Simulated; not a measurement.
BP: phonon heat capacity and phonon entropy against temperature

All results are calculated. Harmonic vibrational free energy, entropy and heat capacity at constant volume, per atom, from the force constants of a q mesh, imaginary modes left out; plane waves with PAW datasets, Gamma-centred k mesh.

Structure of every row (space group P6_3mc, No. 186):
```
CELL_PARAMETERS angstrom
3.19970 0.00000 0.00000
-1.59990 2.77100 0.00000
0.00000 0.00000 5.30550
ATOMIC_POSITIONS crystal
B 0.33333 0.66667 0.93712
B 0.66667 0.33333 0.43712
P 0.33333 0.66667 0.56288
P 0.66667 0.33333 0.06288
```

Settings of every row: functional PBE; dispersion none; spin none; wave cutoff 420 eV; k mesh 12x12x6; occupations fixed; smearing width 0 eV; pressure 0 GPa; phonon method linear response; q mesh 3x3x1.

Limits: a crossing between the sampled k points may be missed; coarse q mesh; field response not converged on the k mesh; phonon interpolation lacks quadrupole term; the cell comes from a prototype or a list of computed structures and needn't be the stable phase.

| row | temperature (K) | phonon heat capacity (kB/atom) | phonon entropy (kB/atom) | phonon free energy (meV/atom) |
| --- | --- | --- | --- | --- |
| 1 | 200 | 1.161 | 0.627 | 96.3 |
| 2 | 300 | 1.787 | 1.224 | 88.3 |
| 3 | 400 | 2.184 | 1.797 | 75.3 |
| 4 | 500 | 2.427 | 2.313 | 57.5 |
| 5 | 600 | 2.58 | 2.77 | 35.6 |
| 6 | 700 | ? | ? | ? |
| 7 | 800 | 2.75 | 3.538 | -19 |
| 8 | 900 | 2.799 | 3.865 | -50.9 |
| 9 | 1000 | 2.836 | 4.162 | -85.5 |

Question: what phonon heat capacity and phonon entropy should row 6 give?

Worked fit of phonon heat capacity. At high temperature a harmonic heat capacity falls short of its limit by a term in 1/T², so take t = (100 K / T)². The shown rows have t = 0.25, 0.11111, 0.0625, 0.04, 0.02778, 0.01562, 0.01235, 0.01. Least squares give phonon heat capacity = 2.9518 − 13.5846 × t + 25.741 × t² kB/atom; a straight line predicts inner rows, each left out in turn, worse (root mean square 0.15 against 0.035 kB/atom). The rows lie off it by -0.003, 0.027, -0.019, -0.023, -0.014, 0.004, 0.011, 0.017 (root mean square 0.017 kB/atom), a smooth pattern that one more power would take up: the form is only approximate. The constant, 2.9518 kB/atom, is to be held against the harmonic limit of 3 k_B an atom. The withheld row has t = 0.02041, so the fit gives 2.9518 − 13.5846 × (0.02041) + 25.741 × (0.02041)² = 2.685 kB/atom.

The calculation gave 2.681 kB/atom. The fit lies 0.004 kB/atom (0.24 % of the column's range) above it; its largest miss of a shown row is 0.027 kB/atom.

Worked fit of phonon entropy. Entropy rises as the heat capacity times the change of ln T, so take t = ln(T / 300 K). The shown rows have t = -0.4055, 0, 0.2877, 0.5108, 0.6931, 0.9808, 1.0986, 1.204. Least squares give phonon entropy = 1.2506 + 1.79232 × t + 0.53395 × t² kB/atom; a straight line predicts inner rows, each left out in turn, worse (root mean square 0.13 against 0.022 kB/atom). The rows lie off it by 0.015, -0.027, -0.013, 0.008, 0.021, 0.016, 0.001, -0.021 (root mean square 0.017 kB/atom), a smooth pattern that one more power would take up: the form is only approximate. The slope at t = 0, 1.79 kB/atom, estimates the heat capacity at 300 K. The withheld row has t = 0.8473, so the fit gives 1.2506 + 1.79232 × (0.8473) + 0.53395 × (0.8473)² = 3.153 kB/atom.

The calculation gave 3.176 kB/atom. The fit lies 0.023 kB/atom (0.65 % of the column's range) below it; its largest miss of a shown row is 0.027 kB/atom.

The other values of row 6: phonon free energy 9.9 meV/atom.

The PBE phonon run behind this took 3.4 min on one thread of Intel Xeon 6975P-C (Granite Rapids), with a peak memory of 0.96 GiB. Launch command: `dft run input.yaml --threads 1 --pin off --max-ram 2560MiB --backend cpu --events-out ev --progress --plain --runs-dir out`. The host was shared with other jobs. The program was a development build.
